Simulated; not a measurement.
## Converging the field response of a SrTiO3 (001), SrO faces film

Aim: a convergence study of the equivalent conductor thickness of a SrTiO3 (001), SrO faces film, with the cost of each setting.

Program: an electronic-structure code. Level of theory: plane-wave DFT, PBE, built-in PAW, in the first sound run; inputs show where later runs differ. Results are calculated unless marked as measured.

### 1. The starting structure

The cell holds 12 atoms: 3 Sr, 7 O and 2 Ti. Cell: a = 3.905 Å, b = 3.905 Å, c = 25.810 Å, α = 90.0°, β = 90.0°, γ = 90.0°. It derives from SrTiO3 (perovskite SrTiO3). Vacuum lies along c.

### 2. Run, setting first choice

The first choice: the default cutoff of 420 eV, a 8×8×1 mesh, 18 Å of vacuum, 0.1 V/Å and a tight threshold. Each later run changes one input against this one; other functionals and files bring their own cutoffs.

input.yaml

```yaml
crystal:
  lattice:
    - [3.905, 0.0, 0.0]
    - [0.0, 3.905, 0.0]
    - [0.0, 0.0, 25.81]
  atoms:
    - { symbol: Sr, position: [0.0, 0.0, 0.3487020535] }
    - { symbol: O, position: [0.5, 0.5, 0.3487020535] }
    - { symbol: Ti, position: [0.5, 0.5, 0.4243510267] }
    - { symbol: O, position: [0.0, 0.5, 0.4243510267] }
    - { symbol: O, position: [0.5, 0.0, 0.4243510267] }
    - { symbol: Sr, position: [0.0, 0.0, 0.5] }
    - { symbol: O, position: [0.5, 0.5, 0.5] }
    - { symbol: Ti, position: [0.5, 0.5, 0.5756489733] }
    - { symbol: O, position: [0.0, 0.5, 0.5756489733] }
    - { symbol: O, position: [0.5, 0.0, 0.5756489733] }
    - { symbol: Sr, position: [0.0, 0.0, 0.6512979465] }
    - { symbol: O, position: [0.5, 0.5, 0.6512979465] }
kpoints:
  mp_grid: { grid: [8, 8, 1] }
hamiltonian:
  xc: pbe
scf:
  occupations: { method: fixed }
  convergence: { dr2_threshold: 1.0e-10 }
efield:
  axis: 3
  dipole_correction: true
  ramp_position: 0.97
  ramp_width: 0.06
  amplitude: 0.1
output:
  write_potential: true
  write_density: true
  volumetric_format: npy
```

Command:

```console
$ dft run input.yaml --threads 4 --pin off --max-ram 6144MiB --backend cpu --events-out ev --progress --plain --runs-dir out
```

Numbers of over 12 decimals in the logs are rounded to 6 here.

Log:

```text
Engine: dft, aarch64-unknown-linux-gnu
Pseudopotentials: kind: paw
Pseudopotential: Sr, paw, valence charge 10, recommended cutoff 420 eV (normal), Sr.paw
Pseudopotential: O, paw, valence charge 6, recommended cutoff 420 eV (normal), O.paw
Pseudopotential: Ti, paw, valence charge 12, recommended cutoff 420 eV (normal), Ti.paw
Functional definition: PBE
  parameter kappa = 0.804
  parameter beta = 0.066725
  exchange = pbe_x(kappa = kappa, mu = beta*pi^2/3)
  correlation = pbe_c(beta = beta)
Crystal: 12 atoms, lattice volume = 393.577 Å³
Basis set: ecut = 420 eV, 7751 PW (Γ)
Bands: 60, of which v1, the nominal top of the filled ones, is band 48 counted from 1 (47 counted from 0)
Symmetry: 8 space group operations
k-points: 15 of 64
Non-local potential: Sr, projectors of the file, l = 0: 3, l = 1: 2, l = 2: 2
Non-local potential: O, projectors of the file, l = 0: 2, l = 1: 2, l = 2: 1
Non-local potential: Ti, projectors of the file, l = 0: 3, l = 1: 2, l = 2: 3, l = 3: 1
PAW form: soft (Blöchl's): semilocal exchange-correlation on the pseudo side does not see the compensation charge
PAW one-centre angular grid: Sr, 110 points (default); XC on 64 Gauss nodes
PAW one-centre angular grid: O, 110 points (default); XC on 64 Gauss nodes
PAW one-centre angular grid: Ti, 590 points (default); XC on 64 Gauss nodes
Initial density: superposition of atomic densities (neutral atoms: chi_scale 0, normalization atom, screened)
Initial wavefunctions: pseudopotential atomic-orbital guess
Functional: x = pbe(κ = 0.804, μ = 0.219515), c = pbe(β = 0.066725)
SCF iter   1: F=—  HF=-19639.598335 eV  |F-HF|=—  |Δ(HF+E_count)|=         —  Δρ=1.15e-1  dr2=6.16e1  ethr=3.10e-3  p=0.096 e·Å  D=4.42e-2 V/Å  ΔV_dip=-1.14 eV  dr2_dipole=1.92e-3  V_vac-E_F(+/−)=13.32/12.10 eV  ⟨swp⟩=5.9  Hψ=3571  notcnv=0  defer=122
efield: sawtooth ramp at fractional position 0.9700 (set: `efield.ramp_position`, or a place that a band, a saddle search or an elastic batch's reference lends), width 0.0600; the density the first Hamiltonian is built on has a dipole p = 0.096 e·Å; the dipole correction subtracts the counter field D = 4.42e-2 V/Å, which shifts the + side's vacuum level by -1.14 eV against the − side's; the planar-averaged density in the ramp window peaks in size at 1.7e-6 e/Å³
preconditioner: auto → Resta (q_TF=auto, 2.157 Å⁻¹)  ε∞=2.1  [insulator: Δε(μ)=5.530 eV  Ē_g=15.031 eV  n_scr=60 (ndim 8)  ℏωp=16.1 eV  f_vac=0.530  ε∞_Penn≈2.1  vacuum switching on, ρ_ref=1.6e-2 e/Å³]
SCF iter   2: F=—  HF=-19627.848340 eV  |F-HF|=—  |Δ(HF+E_count)|=    1.17e1  Δρ=1.02e-1  dr2=4.45e1  ethr=3.10e-3  p=0.071 e·Å  D=3.24e-2 V/Å  ΔV_dip=-0.84 eV  dr2_dipole=1.41e-2  V_vac-E_F(+/−)=5.95/4.43 eV  ⟨swp⟩=4.4  Hψ=2352  notcnv=0  defer=122  κ⁻¹=1.0e0(r=1)
SCF iter   3: F=—  HF=-19623.600696 eV  |F-HF|=—  |Δ(HF+E_count)|=    4.25e0  Δρ=3.06e-2  dr2=5.36e0  ethr=3.10e-3  p=0.104 e·Å  D=4.77e-2 V/Å  ΔV_dip=-1.23 eV  dr2_dipole=5.23e-3  V_vac-E_F(+/−)=4.83/3.70 eV  ⟨swp⟩=4.9  Hψ=2197  notcnv=0  defer=142  κ⁻¹=3.8e-2(r=2)
SCF iter   4: F=—  HF=-19622.530698 eV  |F-HF|=—  |Δ(HF+E_count)|=    1.07e0  Δρ=1.41e-2  dr2=9.53e-1  ethr=3.10e-3  p=0.082 e·Å  D=3.77e-2 V/Å  ΔV_dip=-0.97 eV  dr2_dipole=2.86e-4  V_vac-E_F(+/−)=4.55/3.17 eV  ⟨swp⟩=3.8  Hψ=1652  notcnv=0  defer=133  κ⁻¹=2.2e-3(r=3)
SCF iter   5: F=—  HF=-19622.373732 eV  |F-HF|=—  |Δ(HF+E_count)|=   1.57e-1  Δρ=5.75e-3  dr2=1.33e-1  ethr=9.93e-4  p=0.076 e·Å  D=3.51e-2 V/Å  ΔV_dip=-0.91 eV  dr2_dipole=4.12e-6  V_vac-E_F(+/−)=3.92/2.47 eV  ⟨swp⟩=3.5  Hψ=1406  notcnv=0  defer=134  κ⁻¹=1.6e-3(r=4)
SCF iter   6: F=—  HF=-19622.372493 eV  |F-HF|=—  |Δ(HF+E_count)|=   1.24e-3  Δρ=3.36e-3  dr2=6.43e-2  ethr=1.38e-4  p=0.074 e·Å  D=3.42e-2 V/Å  ΔV_dip=-0.88 eV  dr2_dipole=1.04e-4  V_vac-E_F(+/−)=3.74/2.27 eV  ⟨swp⟩=3.3  Hψ=1362  notcnv=0  defer=147  κ⁻¹=5.1e-5(r=5)
SCF iter   7: F=—  HF=-19622.364710 eV  |F-HF|=—  |Δ(HF+E_count)|=   7.78e-3  Δρ=6.42e-4  dr2=1.94e-3  ethr=6.70e-5  p=0.079 e·Å  D=3.62e-2 V/Å  ΔV_dip=-0.93 eV  dr2_dipole=1.25e-6  V_vac-E_F(+/−)=3.57/2.14 eV  ⟨swp⟩=4.2  Hψ=1548  notcnv=0  defer=144  κ⁻¹=5.6e-6(r=6)
SCF iter   8: F=—  HF=-19622.365262 eV  |F-HF|=—  |Δ(HF+E_count)|=   5.52e-4  Δρ=5.78e-4  dr2=1.78e-3  ethr=2.02e-6  p=0.079 e·Å  D=3.63e-2 V/Å  ΔV_dip=-0.94 eV  dr2_dipole=2.86e-6  V_vac-E_F(+/−)=3.60/2.18 eV  ⟨swp⟩=3.3  Hψ=1416  notcnv=0  defer=150  κ⁻¹=1.6e-6(r=7)
SCF iter   9: F=—  HF=-19622.365079 eV  |F-HF|=—  |Δ(HF+E_count)|=   1.83e-4  Δρ=1.52e-4  dr2=9.53e-5  ethr=1.86e-6  p=0.079 e·Å  D=3.61e-2 V/Å  ΔV_dip=-0.93 eV  dr2_dipole=3.36e-8  V_vac-E_F(+/−)=3.62/2.19 eV  ⟨swp⟩=2.3  Hψ=1171  notcnv=0  defer=150  κ⁻¹=3.0e-7(r=8)
SCF iter  10: F=—  HF=-19622.365080 eV  |F-HF|=—  |Δ(HF+E_count)|=   9.74e-7  Δρ=9.57e-5  dr2=6.65e-5  ethr=9.92e-8  p=0.078 e·Å  D=3.61e-2 V/Å  ΔV_dip=-0.93 eV  dr2_dipole=3.38e-7  V_vac-E_F(+/−)=3.61/2.18 eV  ⟨swp⟩=2.0  Hψ=1580  notcnv=0  defer=150  κ⁻¹=8.9e-8(r=8)
SCF iter  11: F=—  HF=-19622.365072 eV  |F-HF|=—  |Δ(HF+E_count)|=   8.27e-6  Δρ=2.51e-5  dr2=3.49e-6  ethr=6.93e-8  p=0.079 e·Å  D=3.62e-2 V/Å  ΔV_dip=-0.93 eV  dr2_dipole=3.57e-8  V_vac-E_F(+/−)=3.61/2.18 eV  ⟨swp⟩=1.9  Hψ=1119  notcnv=0  defer=124  κ⁻¹=1.1e-6(r=8)
SCF iter  12: F=—  HF=-19622.365341 eV  |F-HF|=—  |Δ(HF+E_count)|=   2.69e-4  Δρ=2.07e-5  dr2=2.47e-6  ethr=3.64e-9  p=0.079 e·Å  D=3.61e-2 V/Å  ΔV_dip=-0.93 eV  dr2_dipole=9.23e-12  V_vac-E_F(+/−)=3.61/2.18 eV  ⟨swp⟩=2.1  Hψ=1534  notcnv=0  defer=117  κ⁻¹=7.4e-7(r=8)
SCF iter  13: F=—  HF=-19622.365341 eV  |F-HF|=—  |Δ(HF+E_count)|=   2.31e-7  Δρ=3.41e-6  dr2=2.89e-8  ethr=2.58e-9  p=0.079 e·Å  D=3.61e-2 V/Å  ΔV_dip=-0.93 eV  dr2_dipole=2.34e-10  V_vac-E_F(+/−)=3.61/2.18 eV  ⟨swp⟩=2.0  Hψ=1145  notcnv=0  defer=116  κ⁻¹=3.4e-7(r=8)
SCF iter  14: F=—  HF=-19622.365341 eV  |F-HF|=—  |Δ(HF+E_count)|=   2.94e-8  Δρ=1.60e-6  dr2=7.92e-9  ethr=3.01e-11  p=0.079 e·Å  D=3.61e-2 V/Å  ΔV_dip=-0.93 eV  dr2_dipole=4.50e-11  V_vac-E_F(+/−)=3.61/2.18 eV  ⟨swp⟩=2.3  Hψ=1401  notcnv=0  defer=116  κ⁻¹=2.8e-7(r=8)
SCF iter  15: F=—  HF=-19622.365341 eV  |F-HF|=—  |Δ(HF+E_count)|=   4.21e-9  Δρ=6.38e-7  dr2=9.16e-10  ethr=8.25e-12  p=0.079 e·Å  D=3.61e-2 V/Å  ΔV_dip=-0.93 eV  dr2_dipole=5.09e-12  V_vac-E_F(+/−)=3.61/2.18 eV  ⟨swp⟩=2.0  Hψ=1321  notcnv=0  defer=116  κ⁻¹=6.8e-7(r=8)
SCF iter  16: F=—  HF=-19622.365341 eV  |F-HF|=—  |Δ(HF+E_count)|=  8.84e-10  Δρ=2.66e-7  dr2=1.77e-10  ethr=1.00e-12  p=0.079 e·Å  D=3.61e-2 V/Å  ΔV_dip=-0.93 eV  dr2_dipole=3.72e-12  V_vac-E_F(+/−)=3.61/2.18 eV  ⟨swp⟩=2.0  Hψ=1345  notcnv=0  defer=116  κ⁻¹=4.0e-7(r=8)
SCF iter  17: F=-19622.365341 eV  HF=-19622.365341 eV  |F-HF|=2.55e-11  |Δ(HF+E_count)|=  1.13e-10  Δρ=7.93e-8  dr2=2.17e-11  ethr=1.00e-12  p=0.079 e·Å  D=3.61e-2 V/Å  ΔV_dip=-0.93 eV  dr2_dipole=1.46e-13  V_vac-E_F(+/−)=3.61/2.18 eV  ⟨swp⟩=21.8  Hψ=4943  notcnv=0
SCF 1 converged in 17 iterations: F = -19622.365341 eV  dr2 = 2.17e-11
  greatest PAW one-centre occupation: 0.999 electrons in one spin orbital (limit 2), on the Ti atom at site 2 (counted from 0), in its partial waves of l = 0
WARN: The output density's exchange-correlation potential varies sharply where the density is thin. Do not read a vacuum level from v_tot or v_xc, or from such a field of the output density. On a cell that repeats whose density bears no net charge and no dipole along the vacuum's axis use v_es (v_loc + v_h of the components); under efield.dipole_correction with no amplitude use v_es + v_field, which holds any externa [...]
SCF converged after 17 iterations
Stability not checked: this state was not tested for a lower state beside it, because the mixer in use, unlike msr1, does not test its closes by its own steps (another_mixer; see scf.mixing.algorithm and scf.lower_state_search)
Free energy (F): -19622.365341 eV
Harris-Foulkes:  -19622.365341 eV  (|F-HF|=2.55e-11)
Internal energy: -19622.365341 eV  (E = F + TS)
E sigma→0 (E₀):  -19622.365341 eV
Fermi energy:    2.004653 eV
Dipole field:    D = 0.036147 V/Å  (p = 0.078622 e·Å, saw-weighted, corrected)
Work function:   not extracted (applied field tilts the vacuum); planar V_es + V_field profile in the machine report
Levels:          The Fermi level and band energies are counted from a zero that moves with the ramp; work functions are not
--- Per-component energies (eV) ---
  E_band       = -1215.983755
  E_kinetic    = 2510.902612
  E_local      = -102567.175951  (includes V_loc(G=0)·N_el)
  E_nonlocal   = 944.965533
  E_hartree    = 49999.507399
  E_xc         = -1239.543900
  E_vxc        = -1399.881556  (∫ρ·V_xc dr)
  E_paw        = -11279.190239  (= ΣΔE_a)
  E_vpaw       = -703.822166  (= ΣTr[D̂ρ^β])
  E_aug_tail   = 0.017453  (compensation charges beyond the density's cutoff)
  E_efield     = -0.006441  (sawtooth field / dipole correction)
  E_vefield    = -0.005020  (∫n·V_field dr)
  E_ewald      = 42008.158192
  E_smearing   = -0.000000  (= −TS)
  E_closure    = 0.000000  (closes the sum)
  Σ components = -19622.365341   (vs F -19622.365341, Δ=0.00e0)
--- Band table (eV; the first three rows and the last of 15) ---
  k-point 0: bands = [... 44 lower, 1.4405, 1.4405, 1.7152, 1.7152, 3.7339, 4.0389, 4.1427, 4.1863, ... 8 higher]
  k-point 1: bands = [... 44 lower, 1.2963, 1.2970, 1.5867, 1.6304, 3.8654, 4.3036, 4.3706, 4.4556, ... 8 higher]
  k-point 2: bands = [... 44 lower, 1.1010, 1.4806, 1.5303, 1.6339, 4.2639, 4.6840, 4.6957, 5.0546, ... 8 higher]
  k-point 14: bands = [... 44 lower, 1.8511, 1.8511, 1.9311, 2.0047, 6.0872, 6.0872, 6.3704, 6.3704, ... 8 higher]
```

Run time: 15 s. Hardware: 4 threads of Arm Neoverse V2, shared host; peak memory 0.98 GiB.

This step gave:

- gap on the k-mesh: 1.729 eV
- dipole along the normal: 0.07862 e·Å
- equivalent conductor thickness p/(ε₀AE): 9.330 Å

Running mean over 3.905 Å of the planar mean, with the applied field; the ramp of the sawtooth is left out. Electron's electrostatic potential energy less the highest filled level against z:

z (Å), electron's electrostatic potential energy less the highest filled level (eV) and a bar from the least value:
```
        4       2.50 ###########################
        5       2.58 ############################
        6       2.54 ###########################
        7       0.27 ####################
        8      -2.42 ############
        9      -4.40 ######
       10      -6.21 
       11      -6.12 
       12      -6.05 #
       13      -6.02 #
       14      -6.02 #
       15      -6.08 
       16      -6.07 
       17      -3.62 ########
       18      -2.07 #############
       19       1.45 ########################
       20       3.08 #############################
       21       3.26 ##############################
       22       3.37 ##############################
```

The dipole corresponds to a conductor 9.330 Å thick.

### 3. Single point, box 25.8 Å

Edit input.yaml of step 2 so:

```diff
@@ -31,2 +31,4 @@
   amplitude: 0.1
+basis:
+  ecutwfc: "250 eV"
 output:
```

Log:

```text
Warning: basis.ecutwfc = 250 eV is below the records' recommended 420 eV, and the density's cutoff is lower with it unless basis.ecutrho_ratio is high enough to keep the records' density cutoff: compare with a run at a higher cutoff
[...]
k-point 0: bands = [... 44 lower, 1.4023, 1.4023, 1.6479, 1.6479, 3.6649, 4.0205, 4.1204, 4.1353, ... 8 higher]
  k-point 1: bands = [... 44 lower, 1.2583, 1.2746, 1.5409, 1.5841, 3.7974, 4.2521, 4.3474, 4.4427, ... 8 higher]
  k-point 2: bands = [... 44 lower, 1.0682, 1.4506, 1.4725, 1.5868, 4.2028, 4.6378, 4.6621, 5.0129, ... 8 higher]
  k-point 14: bands = [... 44 lower, 1.7366, 1.7366, 1.8285, 1.8882, 6.0295, 6.0295, 6.3078, 6.3264, ... 8 higher]
[key lines of the parts left out:]
SCF converged after 16 iterations
Free energy (F): -19608.060378 eV
Fermi energy:    1.888188 eV
Dipole field:    D = 0.036203 V/Å  (p = 0.078743 e·Å, saw-weighted, corrected)
```

The job ended after 6.5 s (4 threads; peak memory 0.6 GiB).

The dipole corresponds to a conductor 9.344 Å thick, +0.15 % from the first choice, at 0.42 times its CPU time.

### 4. Single point, box 25.8 Å (run 2)

Edit input.yaml of step 3 so:

```diff
@@ -32,3 +32,3 @@
 basis:
-  ecutwfc: "250 eV"
+  ecutwfc: "330 eV"
 output:
```

Log:

```text
[...]
Crystal: 12 atoms, lattice volume = 393.577 Å³
Basis set: ecut = 330 eV, 5329 PW (Γ)
Bands: 60, of which v1, the nominal top of the filled ones, is band 48 counted from 1 (47 counted from 0)
Symmetry: 8 space group operations
k-points: 15 of 64
[...]
k-point 0: bands = [... 44 lower, 1.4412, 1.4412, 1.7247, 1.7247, 3.7152, 4.0268, 4.1293, 4.1727, ... 8 higher]
  k-point 1: bands = [... 44 lower, 1.2970, 1.3018, 1.5922, 1.6388, 3.8472, 4.2901, 4.3563, 4.4397, ... 8 higher]
  k-point 2: bands = [... 44 lower, 1.0955, 1.4828, 1.5309, 1.6384, 4.2466, 4.6705, 4.6806, 5.0376, ... 8 higher]
  k-point 14: bands = [... 44 lower, 1.8491, 1.8491, 1.9294, 2.0004, 6.0707, 6.0707, 6.3567, 6.3567, ... 8 higher]
[key lines of the parts left out:]
SCF converged after 17 iterations
Free energy (F): -19621.017711 eV
Fermi energy:    2.000420 eV
Dipole field:    D = 0.036207 V/Å  (p = 0.078753 e·Å, saw-weighted, corrected)
```

It took 9.3 s on 4 threads; peak memory 0.77 GiB.

The dipole corresponds to a conductor 9.345 Å thick, +0.17 % from the first choice, at 0.61 times its CPU time.

### 5. Single point, box 25.8 Å (run 3)

Edit input.yaml of step 4 so:

```diff
@@ -32,3 +32,3 @@
 basis:
-  ecutwfc: "330 eV"
+  ecutwfc: "600 eV"
 output:
```

Log:

```text
[...]
Crystal: 12 atoms, lattice volume = 393.577 Å³
Basis set: ecut = 600 eV, 13111 PW (Γ)
Bands: 60, of which v1, the nominal top of the filled ones, is band 48 counted from 1 (47 counted from 0)
Symmetry: 8 space group operations
k-points: 15 of 64
[...]
k-point 0: bands = [... 44 lower, 1.4410, 1.4410, 1.7154, 1.7154, 3.7320, 4.0389, 4.1427, 4.1848, ... 8 higher]
  k-point 1: bands = [... 44 lower, 1.2967, 1.2972, 1.5868, 1.6306, 3.8635, 4.3023, 4.3705, 4.4555, ... 8 higher]
  k-point 2: bands = [... 44 lower, 1.1012, 1.4809, 1.5303, 1.6340, 4.2621, 4.6827, 4.6956, 5.0546, ... 8 higher]
  k-point 14: bands = [... 44 lower, 1.8509, 1.8509, 1.9311, 2.0046, 6.0871, 6.0871, 6.3703, 6.3703, ... 8 higher]
[key lines of the parts left out:]
SCF converged after 17 iterations
Free energy (F): -19622.407405 eV
Fermi energy:    2.004565 eV
Dipole field:    D = 0.036153 V/Å  (p = 0.078635 e·Å, saw-weighted, corrected)
```

Run time: 24 s. Hardware: 4 threads; peak memory 1.5 GiB.

The dipole corresponds to a conductor 9.331 Å thick, +0.02 % from the first choice, at 1.6 times its CPU time.

### 6. Run, box 25.8 Å

Edit input.yaml of step 5 so:

```diff
@@ -19,3 +19,3 @@
 kpoints:
-  mp_grid: { grid: [8, 8, 1] }
+  mp_grid: { grid: [1, 1, 1] }
 hamiltonian:
@@ -31,4 +31,2 @@
   amplitude: 0.1
-basis:
-  ecutwfc: "600 eV"
 output:
```

Log:

```text
[...]
Crystal: 12 atoms, lattice volume = 393.577 Å³
Basis set: ecut = 420 eV, 7751 PW (Γ)
Bands: 60, of which v1, the nominal top of the filled ones, is band 48 counted from 1 (47 counted from 0)
Symmetry: 8 space group operations
k-points: 1
[...]
Internal energy: -19602.554110 eV  (E = F + TS)
E sigma→0 (E₀):  -19602.554110 eV
Fermi energy:    2.498142 eV
Dipole field:    D = 0.045515 V/Å  (p = 0.098997 e·Å, saw-weighted, corrected)
Work function:   not extracted (applied field tilts the vacuum); planar V_es + V_field profile in the machine report
[...]
--- Band table (eV) ---
  k-point 0: bands = [... 44 lower, 2.3561, 2.3561, 2.4981, 2.4981, 2.6782, 2.7320, 3.4133, 3.4133, ... 8 higher]
[key lines of the parts left out:]
SCF converged after 21 iterations
Free energy (F): -19602.554110 eV
```

Elapsed: 1.4 s, on 4 threads; peak memory 0.4 GiB; 4.5 s of CPU time.

The dipole corresponds to a conductor 11.747 Å thick, +25.92 % from the first choice, at 0.075 times its CPU time.

### 7. Run, box 25.8 Å (run 2)

Edit input.yaml of step 6 so:

```diff
@@ -19,3 +19,3 @@
 kpoints:
-  mp_grid: { grid: [1, 1, 1] }
+  mp_grid: { grid: [2, 2, 1] }
 hamiltonian:
```

Log:

```text
[...]
Crystal: 12 atoms, lattice volume = 393.577 Å³
Basis set: ecut = 420 eV, 7751 PW (Γ)
Bands: 60, of which v1, the nominal top of the filled ones, is band 48 counted from 1 (47 counted from 0)
Symmetry: 8 space group operations
k-points: 3 of 4
[...]
Work function:   not extracted (applied field tilts the vacuum); planar V_es + V_field profile in the machine report
[...]
--- Band table (eV) ---
  k-point 0: bands = [... 44 lower, 1.5184, 1.5184, 1.7623, 1.7623, 3.7145, 3.9154, 4.0123, 4.1468, ... 8 higher]
  k-point 1: bands = [... 44 lower, 1.1685, 1.3367, 1.4139, 1.8636, 4.6434, 5.5001, 5.5124, 5.7511, ... 8 higher]
  k-point 2: bands = [... 44 lower, 1.8481, 1.8481, 2.0362, 2.1056, 5.9866, 5.9866, 6.2595, 6.2692, ... 8 higher]
[key lines of the parts left out:]
SCF converged after 17 iterations
Free energy (F): -19621.577979 eV
Fermi energy:    2.105635 eV
Dipole field:    D = 0.037342 V/Å  (p = 0.081221 e·Å, saw-weighted, corrected)
```

Wall time 2.2 s (4 threads); peak memory 0.64 GiB; 8 s of CPU time.

The dipole corresponds to a conductor 9.638 Å thick, +3.31 % from the first choice, at 0.13 times its CPU time.

### 8. Single point, box 25.8 Å (run 4)

Edit input.yaml of step 7 so:

```diff
@@ -19,3 +19,3 @@
 kpoints:
-  mp_grid: { grid: [2, 2, 1] }
+  mp_grid: { grid: [4, 4, 1] }
 hamiltonian:
```

Log:

```text
[...]
Crystal: 12 atoms, lattice volume = 393.577 Å³
Basis set: ecut = 420 eV, 7751 PW (Γ)
Bands: 60, of which v1, the nominal top of the filled ones, is band 48 counted from 1 (47 counted from 0)
Symmetry: 8 space group operations
k-points: 6 of 16
[...]
k-point 0: bands = [... 44 lower, 1.4462, 1.4462, 1.7196, 1.7196, 3.7336, 4.0338, 4.1372, 4.1856, ... 8 higher]
  k-point 1: bands = [... 44 lower, 1.1031, 1.4840, 1.5332, 1.6354, 4.2635, 4.6830, 4.6910, 5.0506, ... 8 higher]
  k-point 2: bands = [... 44 lower, 1.1884, 1.3207, 1.4355, 1.8569, 4.7649, 5.5427, 5.6222, 5.8156, ... 8 higher]
  k-point 5: bands = [... 44 lower, 1.8538, 1.8538, 1.9382, 2.0114, 6.0834, 6.0834, 6.3667, 6.3667, ... 8 higher]
[key lines of the parts left out:]
SCF converged after 17 iterations
Free energy (F): -19622.345727 eV
Fermi energy:    2.011423 eV
Dipole field:    D = 0.036156 V/Å  (p = 0.078642 e·Å, saw-weighted, corrected)
```

Run time: 5.8 s. Hardware: 4 threads; peak memory 0.73 GiB; 22 s of CPU time.

The dipole corresponds to a conductor 9.332 Å thick, +0.02 % from the first choice, at 0.37 times its CPU time.

[end of part 1 of 3]

[Logs are printed without paths, hosts, clocks, repeated set-up lines and the standing remarks that a program may print on its own settings, such as how far it seeks lower states.]

[Hosts, paths, dates, database ids (printed as entryN), source tags and the programs' standing remarks are cut or masked in the printed files.]

[Maps of the electrostatic potential energy from the program leave out the sawtooth potential of an applied field or a dipole correction, so their vacuum need not be flat; planar profiles and work functions include it.]
